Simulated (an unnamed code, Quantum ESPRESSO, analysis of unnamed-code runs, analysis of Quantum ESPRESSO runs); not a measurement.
## Reproducing a measured local vibrational mode: Li-H pair in ZnO (Quantum ESPRESSO)

Aim: the local vibrational mode of the Li-H pair in ZnO, to be set beside the measurement. Set-up: PBE, GBRV 1.5 PBE, 32-site cell, PBE lattice, k: the zone centre alone, smearing 0.5 eV, start relaxed with the unnamed code. The model is a cell of 32 host atoms with Li put on another atom's site and H put in between. The frequencies come from force constants among the defect atom and its neighbours, with the masses of the isotopes named.

What was measured. O-H stretch, 1H: 3577.3 cm⁻¹ at 10 K, by IR absorption (quoted in “Hydrogen-related defects in hydrothermally grown ZnO studied by Fourier Transform Infrared Spectroscopy”, 2010, Halvard Haug, quoting earlier work (2006)). O-D stretch, 2H: 2644.4 cm⁻¹, by IR absorption (quoted in “Hydrogen-related defects in hydrothermally grown ZnO studied by Fourier Transform Infrared Spectroscopy”, 2010, Halvard Haug, quoting earlier work (2006)). The calculation is set beside it at the end.

Method: Quantum ESPRESSO plane-wave DFT, PBE, GBRV 1.5 PBE potentials; relaxation of all atoms of a defect supercell, in Quantum ESPRESSO 7.5.

### Step 1. Set-up

The cell holds 33 atoms: 15 Zn, 16 O, 1 Li and 1 H. Its edges and angles: a = 6.562 Å, b = 6.562 Å, c = 10.593 Å, α = 90.0°, β = 90.0°, γ = 120.0°. It derives from ZnO (space group P6_3mc). Nearest the centre at fractional (0.333, 0.667, 0.559): H33 at 0.59 Å, Li14 at 1.44 Å, O15 at 1.56 Å, O12 at 2.28 Å, O28 at 2.28 Å, O4 at 2.28 Å, Zn5 at 2.89 Å, Zn29 at 2.89 Å.

The host's primitive cell comes from a first run (Quantum ESPRESSO plane-wave DFT, PBE, GBRV 1.5 PBE potentials; relaxation of cell and atoms of a defect-free cell): vectors of 3.281, 3.281 and 5.297 Å. That is 12.34 Å³ an atom, 3.7 % over the diffraction cell's volume. The supercell is built on it.

The start below was first relaxed with the unnamed code (plane-wave PAW DFT, PBE; 7.5 s).

### Step 2. Relaxation, charge 0

Every later number rests on the structure around the defect, so the atoms are relaxed at the host's lattice first.

File pw.in:

```
&CONTROL
  calculation = 'relax'
  prefix = 'pwscf'
  outdir = './tmp'
  pseudo_dir = './pseudo'
  tprnfor = .true.
  disk_io = 'low'
  nstep = 70
  forc_conv_thr = 0.00039
  etot_conv_thr = 0.0001
/
&SYSTEM
  ibrav = 0
  nat = 33
  ntyp = 4
  ecutwfc = 45
  ecutrho = 360
  nbnd = 204
  occupations = 'smearing'
  smearing = 'gaussian'
  degauss = 0.03674932
  nosym = .true.
/
&ELECTRONS
  conv_thr = 3d-08
  electron_maxstep = 100
  mixing_beta = 0.5
/
&IONS
  ion_dynamics = 'bfgs'
/
ATOMIC_SPECIES
Zn    65.3800 zn_pbe_v1.uspp.F.UPF
O     15.9990 o_pbe_v1.2.uspp.F.UPF
Li     6.9400 li_pbe_v1.4.uspp.F.UPF
H      1.0080 h_pbe_v1.4.uspp.F.UPF
CELL_PARAMETERS angstrom
   6.5616147539    0.0000000000    0.0000000000
  -3.2808073770    5.6825251208    0.0000000000
   0.0000000000    0.0000000000   10.5930613943
ATOMIC_POSITIONS crystal
Zn     0.1615681659    0.3236728184    0.2527936447
Zn     0.3368733477    0.1687447343    0.0024281699
O      0.3357305232    0.1678007961    0.1875382487
O      0.1671928723    0.3348167557    0.4377422310
Zn     0.1580130538    0.3168566782    0.7565931400
Zn     0.3258586671    0.1628193161    0.4969601436
O      0.3311549604    0.1659263822    0.6881009425
O      0.1671694167    0.3349597298    0.9420065366
Zn     0.1618159420    0.8378432570    0.2530460353
Zn     0.3330503650    0.6667185111    0.0098702842
O      0.3330379579    0.6664411857    0.1976299084
O      0.1676812399    0.8318380106    0.4380930337
Zn     0.1577117164    0.8421853956    0.7570583654
Li     0.3330079829    0.6658981164    0.4229795564
O      0.3330485055    0.6673005140    0.7061847140
O      0.1670536762    0.8326955313    0.9423474605
Zn     0.6663723749    0.3332558023    0.2561066427
Zn     0.8311915579    0.1686847564    0.0023280254
O      0.8315919958    0.1678896211    0.1874351796
O      0.6663606004    0.3332807465    0.4420701071
Zn     0.6663582054    0.3335004914    0.7475695418
Zn     0.8364918000    0.1629074107    0.4969197803
O      0.8339772461    0.1659167443    0.6880516227
O      0.6663786592    0.3334256308    0.9347128604
Zn     0.6757347995    0.8379602137    0.2529195617
Zn     0.8310757474    0.6628731379    0.0025229593
O      0.8317983263    0.6639614795    0.1876479169
O      0.6642197665    0.8320630569    0.4379219869
Zn     0.6833723574    0.8420385044    0.7568277461
Zn     0.8367233910    0.6737751066    0.4969946266
O      0.8339613000    0.6687028216    0.6881399680
O      0.6649277150    0.8326380266    0.9421783661
H      0.3330652543    0.6686574448    0.6146766282
K_POINTS gamma
```

On the command line:

```bash
> OMP_NUM_THREADS=1 mpirun -n 4 pw.x -in pw.in > pw.out
```

The log of the run:

```text
This program is part of the open-source Quantum ESPRESSO suite
     for quantum simulation of materials; please cite
         "P. Giannozzi et al., J. Phys.:Condens. Matter 21 395502 (2009);
         "P. Giannozzi et al., J. Phys.:Condens. Matter 29 465901 (2017);
         "P. Giannozzi et al., J. Chem. Phys. 152 154105 (2020);
          URL
     in publications or presentations arising from this work. More details at

     gamma-point specific algorithms are used

     Subspace diagonalization in iterative solution of the eigenvalue problem:
     one sub-group per band group will be used
     scalapack distributed-memory algorithm (size of sub-group:  2*  2 procs)

     --------------------
     sticks:   dense  smooth     PW     G-vecs:    dense   smooth      PW
     Min         953     478    118                76818    27186    3382
     Max         956     481    120                76824    27190    3388
     Sum        3817    1915    475               307285   108751   13537

     Using Slab Decomposition

     bravais-lattice index     =            0
     lattice parameter (alat)  =      12.3997  a.u.
     unit-cell volume          =    2665.4478 (a.u.)^3
     number of atoms/cell      =           33
     number of atomic types    =            4
     number of electrons       =       400.00
     number of Kohn-Sham states=          204
     kinetic-energy cutoff     =      45.0000  Ry
     charge density cutoff     =     360.0000  Ry
     scf convergence threshold =      3.0E-08
     mixing beta               =       0.5000
     number of iterations used =            8  plain     mixing
     energy convergence thresh.=      1.0E-04
     force convergence thresh. =      3.9E-04
     Exchange-correlation=  SLA  PW   PBX  PBC
                           (   1   4   3   4   0   0   0)
     nstep                     =           70

     celldm(1)=  12.399655  celldm(2)=   0.000000  celldm(3)=   0.000000
     celldm(4)=   0.000000  celldm(5)=   0.000000  celldm(6)=   0.000000

     crystal axes: (cart. coord. in units of alat)
               a(1) = (   1.000000   0.000000   0.000000 )
               a(2) = (  -0.500000   0.866025   0.000000 )
               a(3) = (   0.000000   0.000000   1.614399 )

     reciprocal axes: (cart. coord. in units 2 pi/alat)
               b(1) = (  1.000000  0.577350 -0.000000 )
               b(2) = (  0.000000  1.154701  0.000000 )
               b(3) = (  0.000000 -0.000000  0.619426 )

     PseudoPot. # 1 for Zn read from file:
     zn_pbe_v1.uspp.F.UPF
     Pseudo is Ultrasoft, Zval = 20.0
     Generated by new atomic code, or converted to UPF format
     Using radial grid of  943 points,  6 beta functions with:
                l(1) =   0
                l(2) =   0
                l(3) =   1
                l(4) =   1
                l(5) =   2
                l(6) =   2
     Q(r) pseudized with  8 coefficients,  rinner =    1.100   1.100   1.100
                                                       1.100   1.100

     PseudoPot. # 2 for O  read from file:
     o_pbe_v1.2.uspp.F.UPF
     Pseudo is Ultrasoft + core correction, Zval =  6.0
     Generated by new atomic code, or converted to UPF format
     Using radial grid of  737 points,  5 beta functions with:
                l(1) =   0
                l(2) =   0
                l(3) =   1
                l(4) =   1
                l(5) =   2
     Q(r) pseudized with  8 coefficients,  rinner =    0.900   0.900   0.900
                                                       0.900   0.900

     PseudoPot. # 3 for Li read from file:
     li_pbe_v1.4.uspp.F.UPF
     Pseudo is Ultrasoft, Zval =  3.0
     Generated by new atomic code, or converted to UPF format
     Using radial grid of  751 points,  5 beta functions with:
                l(1) =   0
                l(2) =   0
                l(3) =   0
                l(4) =   1
                l(5) =   1
     Q(r) pseudized with 10 coefficients,  rinner =    1.150   1.150   1.150

     PseudoPot. # 4 for H  read from file:
     h_pbe_v1.4.uspp.F.UPF
     Pseudo is Ultrasoft, Zval =  1.0
     Generated by new atomic code, or converted to UPF format
     Using radial grid of  615 points,  2 beta functions with:
                l(1) =   0
                l(2) =   0
     Q(r) pseudized with  8 coefficients,  rinner =    0.700

     atomic species   valence    mass     pseudopotential
     Zn               20.00    65.38000     Zn( 1.00)
     O                 6.00    15.99900     O ( 1.00)
     Li                3.00     6.94000     Li( 1.00)
     H                 1.00     1.00800     H ( 1.00)

     No symmetry found

   Cartesian axes

     site n.     atom                  positions (alat units)
         1        Zn     tau(   1) = (  -0.0002682   0.2803089   0.4081097  )
         2        Zn     tau(   2) = (   0.2525010   0.1461372   0.0039200  )
         3        O      tau(   3) = (   0.2518301   0.1453198   0.3027615  )
         4        O      tau(   4) = (  -0.0002155   0.2899598   0.7066904  )
         5        Zn     tau(   5) = (  -0.0004153   0.2744059   1.2214429  )
         6        Zn     tau(   6) = (   0.2444490   0.1410057   0.8022917  )
         7        O      tau(   7) = (   0.2481918   0.1436965   1.1108692  )
         8        O      tau(   8) = (  -0.0003104   0.2900836   1.5207740  )
         9        Zn     tau(   9) = (  -0.2571057   0.7255936   0.4085172  )
        10        Zn     tau(  10) = (  -0.0003089   0.5773952   0.0159346  )
        11        O      tau(  11) = (  -0.0001826   0.5771550   0.3190534  )
        12        O      tau(  12) = (  -0.2482378   0.7203929   0.7072568  )
        13        Zn     tau(  13) = (  -0.2633810   0.7293540   1.2221939  )
        14        Li     tau(  14) = (   0.0000589   0.5766847   0.6828576  )
        15        O      tau(  15) = (  -0.0006018   0.5778992   1.1400636  )
        16        O      tau(  16) = (  -0.2492941   0.7211355   1.5213244  )
        17        Zn     tau(  17) = (   0.4997445   0.2886080   0.4134582  )
        18        Zn     tau(  18) = (   0.7468492   0.1460853   0.0037584  )
        19        O      tau(  19) = (   0.7476472   0.1453967   0.3025951  )
        20        O      tau(  20) = (   0.4997202   0.2886296   0.7136773  )
        21        Zn     tau(  21) = (   0.4996080   0.2888199   1.2068752  )
        22        Zn     tau(  22) = (   0.7550381   0.1410820   0.8022266  )
        23        O      tau(  23) = (   0.7510189   0.1436881   1.1107895  )
        24        O      tau(  24) = (   0.4996658   0.2887551   1.5089991  )
[...]
Gradient error          =      2.0E-03 Ry/Bohr

     number of scf cycles    =   4
     number of bfgs steps    =   3

     energy             old  =   -7456.4134681461 Ry
     energy             new  =   -7456.4135394078 Ry

     CASE: energy            _new < energy            _old

     new trust radius        =       0.0021244276 bohr
     new conv_thr            =       0.0000000003 Ry

ATOMIC_POSITIONS (crystal)
[...]
NEW-OLD atomic charge density approx. for the potential

     Check: negative core charge=   -0.000002

     Self-consistent Calculation

[...]
Threshold (ethr) on eigenvalues was too large:
     Diagonalizing with lowered threshold

[...]
total energy              =   -7456.41355176 Ry
[...]
total energy              =   -7456.41355176 Ry
[...]
iteration #  8     ecut=    45.00 Ry     beta= 0.50
[...]
End of self-consistent calculation

          k = 0.0000 0.0000 0.0000 (  6769 PWs)   bands (ev):

  -115.8770-115.8766-115.8763-115.7427-115.6655-115.6653-115.6652-115.6495
  -115.6488-115.6403-115.6394-115.6385-115.4240-115.4234-115.4229 -70.1164
[...]
8.7694  11.2751  11.4842  13.0501

     the Fermi energy is     8.4768 ev

!    total energy              =   -7456.41355176 Ry
     estimated scf accuracy    <          1.1E-10 Ry
     smearing contrib. (-TS)   =      -0.03636410 Ry
     internal energy E=F+TS    =   -7456.37718767 Ry

     The total energy is F=E-TS. E is the sum of the following terms:
     one-electron contribution =   -6355.11642293 Ry
     hartree contribution      =    3333.44807280 Ry
     xc contribution           =    -755.70918732 Ry
     ewald contribution        =   -3678.99965022 Ry

     convergence has been achieved in   8 iterations

     Forces acting on atoms (cartesian axes, Ry/au):

[...]
Total force =     0.001958     Total SCF correction =     0.000050
     Energy error            =      1.2E-05 Ry
     Gradient error          =      1.2E-03 Ry/Bohr

     number of scf cycles    =   5
     number of bfgs steps    =   4

     energy             old  =   -7456.4135394078 Ry
     energy             new  =   -7456.4135517645 Ry

     CASE: energy            _new < energy            _old

     new trust radius        =       0.0011562436 bohr
     new conv_thr            =       0.0000000003 Ry

ATOMIC_POSITIONS (crystal)
[...]
NEW-OLD atomic charge density approx. for the potential

     Check: negative core charge=   -0.000002

     Self-consistent Calculation

     iteration #  1     ecut=    45.00 Ry     beta= 0.50
     Davidson diagonalization with overlap
     ethr =  1.00E-06,  avg # of iterations =  3.0

     Threshold (ethr) on eigenvalues was too large:
     Diagonalizing with lowered threshold

     Davidson diagonalization with overlap
     ethr =  2.61E-10,  avg # of iterations =  5.0

     total energy              =   -7456.41355495 Ry
     estimated scf accuracy    <       0.00000134 Ry

     iteration #  2     ecut=    45.00 Ry     beta= 0.50
     Davidson diagonalization with overlap
     ethr =  3.35E-10,  avg # of iterations =  3.0

     total energy              =   -7456.41355491 Ry
     estimated scf accuracy    <       0.00000245 Ry

     iteration #  3     ecut=    45.00 Ry     beta= 0.50
     Davidson diagonalization with overlap
     ethr =  3.35E-10,  avg # of iterations =  3.0

     total energy              =   -7456.41355531 Ry
     estimated scf accuracy    <       0.00000041 Ry

     iteration #  4     ecut=    45.00 Ry     beta= 0.50
     Davidson diagonalization with overlap
     ethr =  1.03E-10,  avg # of iterations =  2.0

     total energy              =   -7456.41355536 Ry
     estimated scf accuracy    <       0.00000008 Ry

     iteration #  5     ecut=    45.00 Ry     beta= 0.50
     Davidson diagonalization with overlap
     ethr =  2.00E-11,  avg # of iterations =  2.0

     total energy              =   -7456.41355538 Ry
     estimated scf accuracy    <       0.00000001 Ry

     iteration #  6     ecut=    45.00 Ry     beta= 0.50
     Davidson diagonalization with overlap
     ethr =  3.72E-12,  avg # of iterations =  2.0

     total energy              =   -7456.41355538 Ry
     estimated scf accuracy    <          1.1E-09 Ry

     iteration #  7     ecut=    45.00 Ry     beta= 0.50
     Davidson diagonalization with overlap
     ethr =  2.87E-13,  avg # of iterations =  3.0

     End of self-consistent calculation

          k = 0.0000 0.0000 0.0000 (  6769 PWs)   bands (ev):

  -115.8781-115.8777-115.8774-115.7435-115.6653-115.6651-115.6650-115.6492
  -115.6487-115.6399-115.6390-115.6381-115.4231-115.4226-115.4221 -70.1174
[...]
3.4175   3.4358   3.4361   3.4410   3.4994   3.4995   3.5127   3.5438
     3.5566   3.5567   3.5580   3.5682   3.5684   3.6158   3.6723   3.6724
     3.6789   3.7565   3.9328   3.9342   4.0802   4.0822   4.0834   4.1535
     4.1666   4.1675   4.3135   4.5629   4.5633   5.0660   5.1274   5.1275
     5.4528   5.6291   5.7150   5.7159   5.7736   6.2324   6.2577   6.2591
     6.4825   6.5032   6.5045   6.5190   6.5634   6.5645   6.6397   6.6407
     6.6724   6.7306   6.8863   6.8874   7.0586   7.0588   7.1899   7.1905
     7.3363   7.4531   7.4536   7.6197   7.6198   7.8354   7.9673   7.9674
     8.7691  11.2749  11.4844  13.0497

     the Fermi energy is     8.4770 ev

!    total energy              =   -7456.41355538 Ry
     estimated scf accuracy    <          2.5E-10 Ry
     smearing contrib. (-TS)   =      -0.03641021 Ry
     internal energy E=F+TS    =   -7456.37714517 Ry

     The total energy is F=E-TS. E is the sum of the following terms:
     one-electron contribution =   -6355.17841121 Ry
     hartree contribution      =    3333.47916192 Ry
     xc contribution           =    -755.70872413 Ry
     ewald contribution        =   -3678.96917174 Ry

     convergence has been achieved in   7 iterations

     Forces acting on atoms (cartesian axes, Ry/au):

[...]
atom   26 type  1   force =    -0.00000231   -0.00007293    0.00018435
     atom   27 type  2   force =    -0.00000217   -0.00001091   -0.00030794
     atom   28 type  2   force =     0.00029001    0.00016851   -0.00017410
     atom   29 type  1   force =    -0.00003039   -0.00002327    0.00006507
     atom   30 type  1   force =    -0.00000363   -0.00009494    0.00003286
     atom   31 type  2   force =    -0.00000084    0.00005706    0.00037344
     atom   32 type  2   force =    -0.00004167   -0.00002117    0.00007714
     atom   33 type  4   force =     0.00000358   -0.00001190   -0.00037436

     Total force =     0.001409     Total SCF correction =     0.000064
     Energy error            =      3.6E-06 Ry
     Gradient error          =      3.7E-04 Ry/Bohr

     bfgs converged in   6 scf cycles and   5 bfgs steps
     (criteria: energy <  1.0E-04 Ry, force <  3.9E-04 Ry/Bohr)

     End of BFGS Geometry Optimization

     Final energy             =   -7456.4135553802 Ry

     File ./tmp/pwscf.bfgs deleted, as requested
Begin final coordinates

ATOMIC_POSITIONS (crystal)
[...]
Zn               0.8311636735        0.6630535674        0.0021791519
O                0.8317535469        0.6638732102        0.1880204153
O                0.6646136698        0.8322627117        0.4380869928
Zn               0.6831176383        0.8419091134        0.7568747313
Zn               0.8366665545        0.6736570915        0.4977074706
O                0.8338334155        0.6684506196        0.6875711349
O                0.6649451041        0.8326517807        0.9425527539
H                0.3330638166        0.6686573934        0.6139848481
End final coordinates

=------------------------------------------------------------------------------=
   JOB DONE.
=------------------------------------------------------------------------------=
```

The run converged, but on settings that a careful run would not use, so its numbers are not the defect's.

[end of part 1 of 2]

[Logs are printed without paths, hosts, clocks, repeated set-up lines and the standing remarks that a program may print on its own settings, such as how far it seeks lower states.]

[Hosts, paths, dates, database ids (printed as entryN), source tags and the programs' standing remarks are cut or masked in the printed files.]

[For some hosts the program warned that the k-mesh of the response run may be too coarse for force constants and the static dielectric constant; such warnings are not shown here.]
